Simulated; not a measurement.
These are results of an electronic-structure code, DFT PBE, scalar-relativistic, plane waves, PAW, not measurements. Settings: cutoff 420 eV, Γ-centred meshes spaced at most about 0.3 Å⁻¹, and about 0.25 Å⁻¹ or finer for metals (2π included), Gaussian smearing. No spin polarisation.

These are static total energies at zero pressure.

Question: Order these relaxed structures of Si5Sn by energy, lowest first, with the energy over the lowest of them.
A. Space group Pmmm (No. 47), orthorhombic, a = 3.307 Å, b = 3.365 Å, c = 9.199 Å. Around Si on a site of symmetry mm2 lie 5 Si at 2.49–2.62 Å and 4 Sn at 3.16 Å; Si on a second site of symmetry mm2 is surrounded by 9 Si at 2.62–2.71 Å, 1 Sn at 3.26 Å and 4 Si at 3.31–3.36 Å; Si on a site of symmetry mmm is surrounded by 2 Si at 2.49 Å and 8 Si at 2.71 Å; Sn has 10 Si at 3.16–3.26 Å and 4 Sn at 3.31–3.36 Å.
B. Space group P-6m2 (No. 187), hexagonal, a = 3.565 Å, c = 10.177 Å. Si on a site of symmetry 3m is surrounded by 3 Si at 2.43 Å, 3 Si at 2.62 Å, 1 Si at 3.24 Å and 1 Sn at 3.47 Å; around Si on a second site of symmetry 3m lie 3 Si at 2.43 Å, 1 Si at 2.91 Å and 3 Sn at 3.00 Å; Si on a site of symmetry -6m2 is surrounded by 6 Si at 2.62 Å and 2 Si at 2.91 Å; Sn is surrounded by 6 Si at 3.00 Å, 2 Si at 3.47 Å and 6 Sn at 3.57 Å.
C. Space group P6/mmm (No. 191), hexagonal, a = 5.383 Å, c = 4.164 Å. Around Si on a site of symmetry mmm lie 8 Si at 2.60–2.69 Å and 4 Sn at 3.40 Å; Si on a site of symmetry -6m2 has 6 Si at 2.60 Å, 3 Si at 3.11 Å and 3 Sn at 3.11 Å; Sn has 6 Si at 3.11 Å and 12 Si at 3.40 Å.
D. Space group P-3m1 (No. 164), trigonal, a = 3.645 Å, c = 9.605 Å. Around Si on a site of symmetry -3m lie 6 Si at 2.61 Å; around Si on a site of symmetry 3m lie 3 Si at 2.44 Å and 3 Si at 2.61 Å; Si on a second site of symmetry 3m has 3 Si at 2.44 Å and 3 Sn at 2.92 Å; Sn has 6 Si at 2.92 Å.

Answer: D (0 meV/atom), B (47 meV/atom), A (120 meV/atom), C (190 meV/atom). Forms: D P-3m1; B P-6m2; A Pmmm; C CaCu5 type, P6/mmm. Counting Si atoms around Sn (those within 1.25 times the shortest such distance or 1.15 times the sum of covalent radii; a plus sign parts nearer from farther groups; the shortest distance is added where it is long for a bond): D has Sn 6; B has Sn 6+2 from 3.0 Å; A has Sn 10 from 3.2 Å; C has Sn 6+12 from 3.1 Å. All come from invented guesses. Even the lowest of the cells shown lies +0.33 eV/atom against the elements.

Cells relaxed within their symmetry can be saddle points. Some candidate types were left out of the draw beforehand, so a known form may be missing.
